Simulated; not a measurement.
Relaxed sheet of GaSb (a trial structure of the honeycomb type):

```yaml
crystal:
  lattice:
    - [4.34915, 0.00000, 0.00000]
    - [-2.17458, 3.76647, 0.00000]
    - [0.00000, 0.00000, 28.00000]
  periodic: [true, true, false]
  atoms:
    - { symbol: Ga, position: [0.33333, 0.66667, 0.51258] }
    - { symbol: Sb, position: [0.66667, 0.33333, 0.48742] }
```

Method: DFT PBE+D3(BJ), scalar-relativistic, plane waves, PAW. Cutoff 420 eV; k points 12×12×1 on the computed 2-atom cell (Γ-centred); Gaussian smearing, width 0.01 eV; no spin polarisation. No periodic images along c.

Atoms relax at each strain; stress is positive in compression. Unstrained: gap 0.94 eV, thickness 0.704 Å.

(1) How does it respond to strain along x (y held) of -2, +2, +5 %?

Spin-orbit coupling is left out, which matters for the bands of heavy elements. Gaps are read on the k points sampled, so a band crossing between them can be missed.

## Answers

(1)
```json
{"strain (%)": "-2", "ΔE (meV/cell)": "8.1", "σxx (N/m)": "0.80", "σyy (N/m)": "0.28", "gap": "0.99 eV", "thickness (Å)": "0.728"}
{"strain (%)": "+2", "ΔE (meV/cell)": "7.5", "σxx (N/m)": "-0.72", "σyy (N/m)": "-0.25", "gap": "0.73 eV", "thickness (Å)": "0.683"}
{"strain (%)": "+5", "ΔE (meV/cell)": "44.4", "σxx (N/m)": "-1.66", "σyy (N/m)": "-0.58", "gap": "0.46 eV", "thickness (Å)": "0.659"}
```

Wall times with 2 atoms in the input, where recorded: PBE+D3(BJ) relaxation (3 runs), 1.7 to 2.8 min each; PBE+D3(BJ) cell relaxation, 1.8 min. They ran on one thread of AMD EPYC 7R43 (Zen 3). The times give a sense of scale, and aren't a controlled comparison. The hosts were shared, so the times are rough. The program was a development build.
